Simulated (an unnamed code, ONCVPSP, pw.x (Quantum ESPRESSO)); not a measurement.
## pw.x on fcc B: one setting changed

Potential: optimised norm-conserving Vanderbilt (ONCV), ONCVPSP 4.0.1.1 (patched build), PBEsol; core [He], reference 2s2 2p1; waves: 2s: rc 1.65 bohr, ncon 3, nbas 6, qcut 5 1/bohr, 2 projectors, debl 1.4 Ha; 2p: rc 1.95 bohr, ncon 4, nbas 7, qcut 3.4 1/bohr, 1 projector; local part: polynomial inside 1.30 bohr (lpopt 5, dvloc0 0 Ha); core correction: none.

The reference run (k-mesh 18³, cutoffs 90/360 Ry, Fermi–Dirac 0.01 Ry, mixing_beta 0.4, conv_thr 1e-9, no spin) gives -4.24 GPa at 5.836 Å³/atom, where all-electron LAPW gives -0.51 GPa. This run, with its own iteration cap, changes conv_thr to 1e-18, a wrong or extreme entry chosen on purpose.

```
&control
  calculation='scf', prefix='x', pseudo_dir='./', outdir='./tmp', tstress=.true., disk_io='none'
/
&system
  ibrav=0, nat=1, ntyp=1, ecutwfc=90, ecutrho=360, nbnd=8,
  occupations='smearing', smearing='fd', degauss=0.01
/
&electrons
  conv_thr=1e-18, mixing_beta=0.4, electron_maxstep=70
/
ATOMIC_SPECIES
B 1.0 B.UPF
CELL_PARAMETERS angstrom
  0.00000000 1.42898750 1.42898750
  1.42898750 0.00000000 1.42898750
  1.42898750 1.42898750 0.00000000
ATOMIC_POSITIONS crystal
B 0.0000 0.0000 0.0000
K_POINTS automatic
18 18 18 0 0 0
```

```bash
pw.x < B.scf.in > B.scf.out
```

**Question.** How does the run end?

**Answer.** It converges in 11 iterations; the free energy moves by +0.0 meV/atom and the pressure by +0.00 GPa. The result is that of the reference run.

```
Message from routine setup:
     using ibrav=0 with symmetry is DISCOURAGED, use correct ibrav instead
     lattice parameter (alat)  =       3.8189  a.u.
     unit-cell volume          =      39.3833 (a.u.)^3
     number of electrons       =         3.00
     number of Kohn-Sham states=            8
     kinetic-energy cutoff     =      90.0000  Ry
     charge density cutoff     =     360.0000  Ry
     scf convergence threshold =      1.0E-18
     Exchange-correlation= PBESOL
     number of k points=   195  Fermi-Dirac smearing, width (Ry)=  0.0100
     iteration #  1     ecut=    90.00 Ry     beta= 0.40
     total energy              =      -5.57067188 Ry
     estimated scf accuracy    <       0.00193045 Ry
     iteration #  2     ecut=    90.00 Ry     beta= 0.40
     total energy              =      -5.57098783 Ry
     estimated scf accuracy    <       0.00067769 Ry
     iteration #  3     ecut=    90.00 Ry     beta= 0.40
     total energy              =      -5.57100932 Ry
     estimated scf accuracy    <       0.00000040 Ry
     [... 5 iterations left out ...]
     iteration #  9     ecut=    90.00 Ry     beta= 0.40
     total energy              =      -5.57100985 Ry
     estimated scf accuracy    <          1.4E-15 Ry
     iteration # 10     ecut=    90.00 Ry     beta= 0.40
     total energy              =      -5.57100985 Ry
     estimated scf accuracy    <          1.6E-16 Ry
     iteration # 11     ecut=    90.00 Ry     beta= 0.40
     the Fermi energy is    14.5573 ev
!    total energy              =      -5.57100985 Ry
     estimated scf accuracy    <          9.3E-19 Ry
     smearing contrib. (-TS)   =      -0.00096953 Ry
     The total energy is F=E-TS. E is the sum of the following terms:
     one-electron contribution =       4.25480947 Ry
     hartree contribution      =       0.01763307 Ry
     xc contribution           =      -2.20216385 Ry
     ewald contribution        =      -7.64031901 Ry
     convergence has been achieved in  11 iterations
          total   stress  (Ry/bohr**3)                   (kbar)     P=      -42.39
     Message from routine punch:
     Nothing written, as per user request (disk_io='none')
```

The run took about 14 s on one core of a shared host (Intel(R) Xeon(R) Platinum 8259CL CPU @ 2.50GHz, 96 threads, 755 GiB, load 28).

Quantum ESPRESSO was version 7.5.
